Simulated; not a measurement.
# Errors in the atomisation enthalpy at 298 K

6 molecules with nitrogen; the atomisation enthalpy at 298 K in kJ/mol, computed less measured. Shapes, held fixed at every level: PBE0-D4/def2-TZVP. Flexible molecules stand in one conformer, not always the lowest. Thermal terms are harmonic and unscaled (PBE0-D4/def2-TZVP); the spin-orbit lowering of the free atoms is taken from their spectra. Programs: an electronic-structure code. Measured values: CRC Handbook of Chemistry and Physics.

Levels: A = r2SCAN-D4/def2-TZVPP; B = PBE0-D4/def2-TZVPP; C = CCSD(T)/CBS estimate.

```json
{"molecule": "C3H3NO (oxazole)", "from tabulated heats": "3542", "A": "+19", "B": "+54", "C": "-16"}
{"molecule": "C2H5NO (acetamide)", "from tabulated heats": "3484", "A": "+6", "B": "+20", "C": "-11"}
{"molecule": "C2H7N (ethanamine)", "from tabulated heats": "3480", "A": "-10", "B": "+11", "C": "0"}
{"molecule": "C4H7N (isobutyronitrile)", "from tabulated heats": "4843", "A": "-16", "B": "+22", "C": "-21"}
{"molecule": "C4H7N (butyronitrile)", "from tabulated heats": "4832", "A": "-9", "B": "+30", "C": "-15"}
{"molecule": "C4H9N (pyrrolidine)", "from tabulated heats": "5306", "A": "-5", "B": "+46", "C": "-10"}
```

Task: Sum up the errors.

Result: 
```tsv
level	kind	mean error	mean absolute error	worst case
r2SCAN-D4/def2-TZVPP	meta-GGA	-2.5	10.8	C3H3NO
PBE0-D4/def2-TZVPP	global hybrid	+30.5	30.5	C3H3NO
CCSD(T)/CBS estimate	coupled cluster or CI	-12.2	12.2	C4H7N (isobutyronitrile)
```

On this set r2SCAN-D4/def2-TZVPP has the smallest mean absolute error and PBE0-D4/def2-TZVPP the largest. r2SCAN-D4/def2-TZVPP is too low in 4 of 6; PBE0-D4/def2-TZVPP is too high in 6 of 6; CCSD(T)/CBS estimate is too low in 5 of 6. The CCSD(T) estimate runs low because cores are frozen (4 to 5 kJ/mol a carbon) and zero-point terms are unscaled, so a functional's lead of this size is partly cancellation. The smallest two are near a tie. The CBS estimate extrapolates MP2 from def2-TZVPP and def2-QZVPP and adds CCSD(T) − MP2 in the triple-zeta set, cores frozen. The set is small.

Wall times with 8 to 14 atoms in the input, where recorded: PBE0-D4/def2-TZVPP single point (6 runs), 1.2 to 4.9 s each; r2SCAN-D4/def2-TZVPP single point (6 runs), 2 to 6 s each; PBE0-D4/def2-TZVP vibrational analysis (6 runs), 47 s to 6.2 min each. They ran on 2 to 4 threads of various AMD EPYC, Arm Neoverse and Intel Xeon processors (where recorded). Launch command of the longest: `dft run in.yaml --threads 4 --pin off --events-out ev --progress --plain --max-ram 10444MiB`. Each time covers all that its run computed. Some hosts were shared, so the times are rough. The program was a development build.
